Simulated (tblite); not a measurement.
# La₂AsN with GFN1-xTB from a Python script

These are simulated results from tblite 0.8.0, not measurements. The cell was built from a prototype and was relaxed with r2SCAN in plane waves (unnamed code). It may be hypothetical. All runs are without spin polarisation.

Space group R-3m (No. 166), trigonal; conventional cell a = 4.028 Å, c = 20.213 Å, 23.67 Å³ an atom. Around N lie 6 La at 2.74 Å; around As lie 6 La at 3.02 Å; around La lie 3 N at 2.74 Å and 3 As at 3.02 Å.

tblite solves periodic systems at the zone centre alone, so the script builds a cluster of 3×3×1 conventional cells (108 atoms), which folds in a coarse mesh of k points.

The script, run.py:

```python
import json
from ase import Atoms
from ase.build import make_supercell
from ase.units import Bohr, GPa, Hartree
from tblite.interface import Calculator

atoms = Atoms(['N', 'As', 'La', 'La'],
              cell=[[2.014163, 1.162878, 6.737592], [-2.014163, 1.162878, 6.737592], [0.0, -2.325755, 6.737592]],
              scaled_positions=[[1.0, -0.0, 0.0], [0.5, 0.5, 0.5], [0.261633, 0.261633, 0.261633], [0.738367, 0.738367, 0.738367]],
              pbc=True)
cluster = make_supercell(atoms, [[3, -3, 0], [0, 3, -3], [1, 1, 1]])
calc = Calculator('GFN1-xTB', cluster.numbers, cluster.positions / Bohr, lattice=cluster.cell[:] / Bohr, periodic=cluster.pbc)
calc.set('temperature', 0.02 / Hartree)
calc.set('max-iter', 150)
res = calc.singlepoint()
levels = res.get('orbital-energies') * Hartree
nv = round(res.get('orbital-occupations').sum() / 2)
cells = len(cluster) // len(atoms)
out = {'energy_per_cell': res.get('energy') * Hartree / cells, 'homo': levels[nv - 1], 'lumo': levels[nv],
       'stress': (-res.get('virial') * Hartree / cluster.get_volume() / GPa).tolist(), 'charges': res.get('charges')[:len(atoms)].tolist(), 'electrons': 2 * nv / cells}
json.dump(out, open('results.json', 'w'))
for key, value in out.items():
    print(key, value)
```

Command: `python run.py`. It took 37 s on 1 thread of Arm Neoverse V2, with other jobs on the host, peak memory 0.21 GiB.

The log:

```
------------------------------------------------------------
  cycle        total energy    energy error   density error
------------------------------------------------------------
      1     -133.1688628123  -1.3224483E+02   1.3824484E+00
      2      187.0043332720   3.2017320E+02   2.9175198E+00
      3     -166.3045273870  -3.5330886E+02   9.2049022E-01
      4     -166.3354288897  -3.0901503E-02   6.8672856E-01
      5      65.06040008400   2.3139583E+02   1.7714927E+00
      6     -155.0833096446  -2.2014371E+02   6.0777196E-01
      7      496.6455930368   6.5172890E+02   2.0141701E+00
      8     -75.34931270503  -5.7199491E+02   1.0741683E+00
      9     -46.38068110379   2.8968632E+01   1.6211732E+00
     10      202.0018400568   2.4838252E+02   1.9256608E+00
     11     -218.4860108264  -4.2048785E+02   8.4390649E-01
     12     -179.5712677357   3.8914743E+01   5.1403437E-01
     13     -182.1233145476  -2.5520468E+00   4.6835292E-01
     14     -217.0953885191  -3.4972074E+01   1.2369209E+00
     15     -79.53086920896   1.3756452E+02   1.4578497E+00
     16     -25.06800958693   5.4462860E+01   1.6539375E+00
     17      29.20144542981   5.4269455E+01   1.8563811E+00
     18      59.81211956380   3.0610674E+01   1.9075603E+00
     19      56.59212272404  -3.2199968E+00   1.9192214E+00
     20      47.07818556859  -9.5139372E+00   1.9287691E+00
     21      55.85274093712   8.7745554E+00   1.9318524E+00
     22      57.19557492439   1.3428340E+00   1.9494187E+00
     23     -11.04400130011  -6.8239576E+01   1.8382583E+00
     24     -10.72847902458   3.1552228E-01   1.8419804E+00
     25     -9.270889131879   1.4575899E+00   1.8460154E+00
     26     -4.407063411282   4.8638257E+00   1.8886690E+00
     27     -2.591250535953   1.8158129E+00   1.8479275E+00
     28      16.05349192666   1.8644742E+01   1.8392130E+00
     29     -5.089796880822  -2.1143289E+01   1.7896821E+00
     30     -4.186959278286   9.0283760E-01   1.7917963E+00
     31     -14.24724307351  -1.0060284E+01   1.6628617E+00
     32     -13.32653171497   9.2071136E-01   1.6528331E+00
     33     -13.19925822779   1.2727349E-01   1.6526457E+00
     34     -45.34981683234  -3.2150559E+01   1.6164412E+00
     35     -50.72525334853  -5.3754365E+00   1.5140796E+00
     36     -72.23846552520  -2.1513212E+01   1.4897860E+00
     37     -131.4417028020  -5.9203237E+01   1.4181347E+00
     38     -142.2422459497  -1.0800543E+01   1.5415103E+00
     39     -164.1352705227  -2.1893025E+01   1.3917970E+00
     40     -155.6788396890   8.4564308E+00   1.3013289E+00
     41     -172.9098897778  -1.7231050E+01   1.2861732E+00
     42     -159.7790126365   1.3130877E+01   1.4874849E+00
     43     -157.7187245900   2.0602880E+00   1.4660886E+00
     44     -161.4803665355  -3.7616419E+00   1.4518231E+00
     45     -168.7460612468  -7.2656947E+00   1.4366001E+00
     46     -167.1739676359   1.5720936E+00   1.4267739E+00
     47     -168.5737868721  -1.3998192E+00   1.4340213E+00
     48     -183.7009505880  -1.5127164E+01   1.4147892E+00
     49     -173.0451928416   1.0655758E+01   1.4988256E+00
     50     -177.2151375409  -4.1699447E+00   1.4829176E+00
[... 5 lines left out ...]
     56     -164.4006155486   2.3760567E+01   1.1255716E+00
     57     -159.5776983976   4.8229172E+00   1.2932817E+00
     58     -115.7917805528   4.3785918E+01   1.4435792E+00
     59     -62.80550271287   5.2986278E+01   1.5155373E+00
     60     -109.1867057715  -4.6381203E+01   1.4252053E+00
     61     -103.9183387192   5.2683671E+00   1.3705372E+00
     62     -107.7358566168  -3.8175179E+00   1.3848392E+00
     63     -109.0783764260  -1.3425198E+00   1.3538576E+00
     64     -117.4754017552  -8.3970253E+00   1.3875814E+00
     65     -134.5025049544  -1.7027103E+01   1.5594713E+00
     66     -139.7525303030  -5.2500253E+00   1.5620756E+00
     67     -138.8700409715   8.8248933E-01   1.5662175E+00
     68     -130.2016389951   8.6684020E+00   1.5718361E+00
     69     -127.8085251872   2.3931138E+00   1.5898420E+00
     70     -110.8313394830   1.6977186E+01   1.7669006E+00
     71     -118.2523494741  -7.4210100E+00   1.7759625E+00
     72     -117.5839903804   6.6835909E-01   1.8118976E+00
     73     -122.3758203374  -4.7918300E+00   1.8125724E+00
     74     -119.8410519160   2.5347684E+00   1.8489575E+00
     75     -120.5190734681  -6.7802155E-01   1.8511894E+00
     76     -127.0750616075  -6.5559881E+00   1.8501617E+00
     77     -126.0790166924   9.9604492E-01   1.8526947E+00
     78     -102.2975675189   2.3781449E+01   1.8952074E+00
     79     -102.2193223092   7.8245210E-02   1.8952959E+00
     80     -102.3791479062  -1.5982560E-01   1.8977562E+00
     81     -106.0853002254  -3.7061523E+00   1.9140191E+00
     82     -105.8754192445   2.0988098E-01   1.9162655E+00
     83     -105.5644151175   3.1100413E-01   1.9157577E+00
     84     -104.4758485017   1.0885666E+00   1.9202527E+00
     85     -102.1812144947   2.2946340E+00   1.9421200E+00
     86     -105.8711379472  -3.6899235E+00   1.9274224E+00
     87     -106.7156539382  -8.4451599E-01   1.9225861E+00
     88     -105.4233402997   1.2923136E+00   1.9246299E+00
     89     -105.8428909973  -4.1955070E-01   1.9202881E+00
     90     -103.1309902609   2.7119007E+00   1.8843759E+00
     91     -91.34109530085   1.1789895E+01   1.8315353E+00
     92     -61.53091055580   2.9810185E+01   1.6901284E+00
     93     -34.35880614614   2.7172104E+01   1.5936361E+00
     94     -19.61876839739   1.4740038E+01   1.6060418E+00
     95      18.87453751314   3.8493306E+01   1.4763735E+00
     96     -106.0439206866  -1.2491846E+02   1.6073596E+00
     97     -94.05364442120   1.1990276E+01   1.6418610E+00
     98     -112.1492002274  -1.8095556E+01   1.6792252E+00
     99     -70.07348610188   4.2075714E+01   1.6732724E+00
    100     -18.53974789971   5.1533738E+01   1.6800159E+00
    101     -20.36394460215  -1.8241967E+00   1.6454914E+00
    102     -75.42020863245  -5.5056264E+01   1.6197585E+00
    103     -55.88358810704   1.9536621E+01   1.5982883E+00
    104     -63.24309153675  -7.3595034E+00   1.5871979E+00
    105     -118.8444372920  -5.5601346E+01   1.8288450E+00
    106     -289.2512105916  -1.7040677E+02   1.5033861E+00
    107     -375.6889218925  -8.6437711E+01   1.6336925E+00
    108     -339.2438441817   3.6445078E+01   1.5481505E+00
    109     -319.9405313577   1.9303313E+01   1.4816788E+00
    110     -273.4294374213   4.6511094E+01   1.4946702E+00
    111     -258.3632601079   1.5066177E+01   1.4578632E+00
    112     -231.0812946446   2.7281965E+01   1.4427459E+00
    113     -236.7633541751  -5.6820595E+00   1.4446314E+00
    114     -226.0617359420   1.0701618E+01   1.4624000E+00
    115     -200.6850053786   2.5376731E+01   1.4988801E+00
    116     -206.9461052141  -6.2610998E+00   1.4884092E+00
    117     -191.9938479407   1.4952257E+01   1.5374688E+00
    118     -195.4538330045  -3.4599851E+00   1.5462238E+00
    119     -197.3374791108  -1.8836461E+00   1.5436076E+00
    120     -202.8263555991  -5.4888765E+00   1.5381668E+00
    121     -207.0868422338  -4.2604866E+00   1.5274815E+00
    122     -213.2871530668  -6.2003108E+00   1.4970725E+00
    123     -236.1465714081  -2.2859418E+01   1.2040700E+00
    124     -237.4680760037  -1.3215046E+00   1.1965304E+00
    125     -269.7232287723  -3.2255153E+01   1.2975510E+00
    126     -270.7279273409  -1.0046986E+00   1.1762295E+00
    127     -252.5623153270   1.8165612E+01   1.0103234E+00
    128     -244.2628603903   8.2994549E+00   8.6373549E-01
    129     -249.6714325572  -5.4085722E+00   9.5355909E-01
    130     -246.8775945231   2.7938380E+00   9.1174135E-01
    131     -219.0541214127   2.7823473E+01   8.3173948E-01
    132     -174.8195995780   4.4234522E+01   8.6103114E-01
    133     -150.1600745644   2.4659525E+01   1.1353508E+00
    134     -160.7067372839  -1.0546663E+01   9.2449573E-01
    135     -166.0989194056  -5.3921821E+00   8.9235060E-01
    136     -151.7966234310   1.4302296E+01   8.3211312E-01
    137     -141.8422582941   9.9543651E+00   8.3334636E-01
    138     -136.7176441552   5.1246141E+00   8.6760582E-01
    139     -170.9300456037  -3.4212401E+01   7.1693311E-01
    140     -202.4358539009  -3.1505808E+01   6.7705847E-01
    141     -188.5034347048   1.3932419E+01   5.4340245E-01
    142     -195.8944469519  -7.3910122E+00   6.3354179E-01
    143     -196.8795021314  -9.8505518E-01   6.7755729E-01
    144     -200.7793007002  -3.8997986E+00   7.0072748E-01
    145     -200.7253959871   5.3904713E-02   6.9977269E-01
    146     -194.7072194676   6.0181765E+00   6.3818629E-01
    147     -185.7281088196   8.9791106E+00   5.0208350E-01
    148     -186.9245742290  -1.1964654E+00   4.7922238E-01
    149     -188.2989746222  -1.3744004E+00   4.9704338E-01
    150     -174.9675056777   1.3331469E+01   5.3276622E-01
------------------------------------------------------------

 total:                                  36.115 sec
tblite.exceptions.TBLiteRuntimeError: SCF not converged in 150 cycles
```

The self-consistent cycle didn't converge within its limit, so this run gives no property of the crystal.

xTB was fitted mostly to molecules, and a small cluster samples few k points, so gaps, pressures and kinks along a curve can be far from a solid's.

Spin-orbit coupling is left out.
